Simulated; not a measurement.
All numbers below come from DFT PBE+D3(BJ), scalar-relativistic, plane waves, PAW. Settings: cutoff 420 eV, Γ-centred meshes spaced at most about 0.3 Å⁻¹, and about 0.25 Å⁻¹ or finer for metals (2π included), Gaussian smearing. No spin polarisation in the final relaxations.

All energies are static (0 K, no zero-point motion).

Compare these two cells of IO, each relaxed at this level.

A.

```xyz
2
Lattice="3.2920 0.0000 0.0000 -1.6460 2.8510 0.0000 0.0000 0.0000 3.6364" Properties=species:S:1:pos:R:3 pbc="T T T"
I     0.0000    0.0000    1.8182
O     1.6460    0.9503    0.0000
```

B.

```xyz
2
Lattice="3.1633 0.0000 0.0000 0.0000 3.1633 0.0000 0.0000 0.0000 3.1633" Properties=species:S:1:pos:R:3 pbc="T T T"
I     0.0000    0.0000    0.0000
O     1.5817    1.5817    1.5817
```

Problem. Which would you expect to be lower, and how large is the difference?

Solution. A is lower, by 139 meV/atom. A has the tungsten carbide type, space group P-6m2 (No. 187), 17.1 Å³/atom and no gap on its mesh; B has the caesium chloride type, space group Pm-3m (No. 221), 15.8 Å³/atom and no gap. Counting O atoms around I (those within 1.25 times the shortest such distance or 1.15 times the sum of covalent radii, 1.27 where that leaves under three; the shortest distance is added where it exceeds 1.18 times the sum of covalent radii), A has I 6 from 2.6 Å and B has I 8 from 2.7 Å. The lower one is the more open, so pressure narrows the difference. Even the lower one lies +0.74 eV/atom against the reference forms of the elements (uncorrected), so neither is stable at this level. Both come from invented guesses. A third cell relaxed alike, in P6_3/mmc, lies 77 meV/atom below the lower of the two.

These runs have no spin–orbit coupling, which can matter for I. In P-6m2, Pm-3m an odd number of electrons in the primitive cell allows no gap without spin; a larger cell or a magnetic state could open one. A magnetic state wasn't ruled out in cells without spin, among them P-6m2, Pm-3m. Cells relaxed within their symmetry can be saddle points.

Timing: 3 of the runs behind this (PBE+D3(BJ) cell relaxation; inputs of 2 to 4 atoms) took 46 s to 2.9 min of wall time each, on one thread of Arm Neoverse N1. Launch command: `dft run input.yaml --threads 1 --pin off --max-ram 2560MiB --backend cpu --events-out ev --progress --plain --runs-dir out`. The hosts were shared, so the times are rough. The program was a development build.
